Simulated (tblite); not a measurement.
Settings test, tblite on KCl

Simulated with tblite 0.8.0. This is a test of settings. The cell was built from a prototype and was relaxed with r2SCAN in plane waves (unnamed code). Not every such cell is a known phase. All runs are without spin polarisation.

The symmetry is Fm-3m (No. 225, cubic); conventional cell a = 6.290 Å, 31.10 Å³ an atom. Around K lie 6 Cl at 3.14 Å; around Cl lie 6 K at 3.14 Å.

The base run uses GFN1-xTB on a cluster of 64 atoms.

```python
import json
from ase import Atoms
from ase.build import make_supercell
from ase.units import Bohr, GPa, Hartree
from tblite.interface import Calculator

atoms = Atoms(['K', 'Cl'],
              cell=[[-0.0, 3.144848, 3.144848], [3.144848, -0.0, 3.144848], [3.144848, 3.144848, 0.0]],
              scaled_positions=[[0.0, -0.0, -0.0], [0.5, 0.5, 0.5]],
              pbc=True)
cluster = make_supercell(atoms, [[-2, 2, 2], [2, -2, 2], [2, 2, -2]])
calc = Calculator('GFN1-xTB', cluster.numbers, cluster.positions / Bohr, lattice=cluster.cell[:] / Bohr, periodic=cluster.pbc)
calc.set('temperature', 0.02 / Hartree)
calc.set('max-iter', 150)
res = calc.singlepoint()
levels = res.get('orbital-energies') * Hartree
nv = round(res.get('orbital-occupations').sum() / 2)
cells = len(cluster) // len(atoms)
out = {'energy_per_cell': res.get('energy') * Hartree / cells, 'homo': levels[nv - 1], 'lumo': levels[nv],
       'stress': (-res.get('virial') * Hartree / cluster.get_volume() / GPa).tolist(), 'charges': res.get('charges')[:len(atoms)].tolist(), 'electrons': 2 * nv / cells}
json.dump(out, open('results.json', 'w'))
for key, value in out.items():
    print(key, value)
```

Command: `python run.py`. It took 2.6 s on 1 thread of Arm Neoverse V2, with other jobs on the host, peak memory 0.12 GiB.

It converged with a gap of 3.07 eV and a pressure of -1.97 GPa (positive in compression). xTB was fitted to molecules, so gaps, charges and pressures of solids can be far off.

Each further run moved one setting: mixer-damping (damping of the charge mixer); temperature (electronic temperature in eV); method (Hamiltonian); charge (charge of the whole cluster); cluster (size of the cluster in conventional cells). Changes are from the base run, which isn't itself converged in every setting; energies of another Hamiltonian, functional, basis or charge aren't compared, and those at a high electronic temperature are mostly its entropy term.

```tsv
setting	how it ended	gap change (eV)	energy change (meV/atom)	pressure change (GPa)	time (s)
mixer-damping = 0.7	converged	0.00	0.0	0.00	2.6
temperature = 0.3	converged	0.00	-0.8	0.03	2.6
method = IPEA1-xTB	converged	1.09	–	-0.74	2.3
charge = -2.0 (poor on purpose)	converged	–	–	–	2.7
cluster = 1x1x1 (poor on purpose)	converged	-0.19	117.0	1.29	0.69
```

mixer-damping = 0.7 changes nothing that matters here. temperature = 0.3 changes nothing that matters here.
